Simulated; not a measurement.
# Rb2TeI6: the band gap up the ladder of functionals

An exercise on one series of results from a longer session: the logs are not shown, and one member is left open.

Code: an electronic-structure code. PAW datasets, plane waves. No spin polarisation and no zero-point or thermal motion; the cell was built from a prototype and may be hypothetical.

## The system as given

The cell was relaxed beforehand with r2SCAN.

Space group Fm-3m (No. 225), cubic; conventional cell a = 11.770 Å, 45.30 Å³ an atom. Rb has 12 I at 4.16 Å; Te has 6 I at 2.95 Å; I has 1 Te at 2.95 Å and 4 Rb at 4.16 Å.

The structure in full:

```xyz
9
Lattice="0.0000 5.8851 5.8851 5.8851 0.0000 5.8851 5.8851 5.8851 0.0000" Properties=species:S:1:pos:R:3 pbc="T T T"
Rb    2.9426    2.9426    2.9426
Rb    8.8277    8.8277    8.8277
Te    0.0000    0.0000    0.0000
I     8.8209    5.8851    5.8851
I     5.8851    2.9493    5.8851
I     5.8851    8.8209    5.8851
I     2.9493    5.8851    5.8851
I     5.8851    5.8851    8.8209
I     5.8851    5.8851    2.9493
```

Set-up of the first run:

Contents of input.yaml:

```yaml
crystal:
  lattice:
    - [0.0, 5.8851077348, 5.8851077348]
    - [5.8851077348, 0.0, 5.8851077348]
    - [5.8851077348, 5.8851077348, 0.0]
  atoms:
    - { symbol: Rb, position: [0.25, 0.25, 0.25] }
    - { symbol: Rb, position: [0.75, 0.75, 0.75] }
    - { symbol: Te, position: [0.0, 0.0, 0.0] }
    - { symbol: I, position: [0.2505759245, 0.7494240755, 0.7494240755] }
    - { symbol: I, position: [0.2505759245, 0.7494240755, 0.2505759245] }
    - { symbol: I, position: [0.7494240755, 0.2505759245, 0.7494240755] }
    - { symbol: I, position: [0.7494240755, 0.2505759245, 0.2505759245] }
    - { symbol: I, position: [0.7494240755, 0.7494240755, 0.2505759245] }
    - { symbol: I, position: [0.2505759245, 0.2505759245, 0.7494240755] }
kpoints:
  mp_grid: { grid: [4, 4, 4] }
  band_path:
    path:
      - [[0.0, 0.0, 0.0], [0.5, 0.0, 0.5], [0.625, 0.25, 0.625]]
      - [[0.375, 0.375, 0.75], [0.0, 0.0, 0.0], [0.5, 0.5, 0.5], [0.5, 0.25, 0.75], [0.5, 0.0, 0.5]]
    npoints: 10
hamiltonian:
  xc: pbe
scf:
  occupations: { method: fermi_dirac, width: 0.02 }
  n_extra_bands: 6
output:
  forces: true
  stress: true
  eigenvalues: true
```

Started as:

```bash
$ dft run input.yaml --threads 4 --pin off --max-ram 5529MiB --backend cpu --events-out ev --progress --plain --runs-dir out
```

Among the steps run: PBE band path; Single point with r2SCAN; HSE06 at the same geometry; Single point with PBE+SOC; One-shot GW from PBE; Single point with PBE0.

One table of the session follows, with a row left open; its other results are not shown here.

```
                      level  gap (eV)
                        PBE      1.27
                     r2SCAN      1.52
                      HSE06      1.86
                    PBE+SOC         ?
G0W0@PBE (1216 empty bands)      2.28
                       PBE0      2.50
```

Estimate the missing values for PBE+SOC.

**Answer.** gap (eV): 1.05. In the column «gap (eV)» it is the lowest.

Meshes: PBE 4×4×4, r2SCAN 4×4×4, HSE06 2×2×2, PBE+SOC 4×4×4, PBE0 2×2×2

Against G0W0@PBE, PBE is short by 1.01 eV, at 56 % of it, and r2SCAN 67 %. PBE0 lies 0.64 eV above HSE06, which differs from it by screening the long-range exchange. The G0W0 figures hold for the stated bands, cutoff and mesh and aren't extrapolated.

To keep in mind: Warnings in the runs' records: stress scf threshold loose, stress exchange threshold loose, slots ram shed.

Cost: 6 timed runs behind this (inputs of 9 atoms) needed 24 s to 12 min of wall time each (median 3 min), on 4 threads (processor not recorded). Of these: r2SCAN single point, 24 s; PBE band structure, 27 s; HSE06 single point, 3.1 min; PBE0 single point, 3.6 min. Each time covers all that its run computed. The program was a development build.
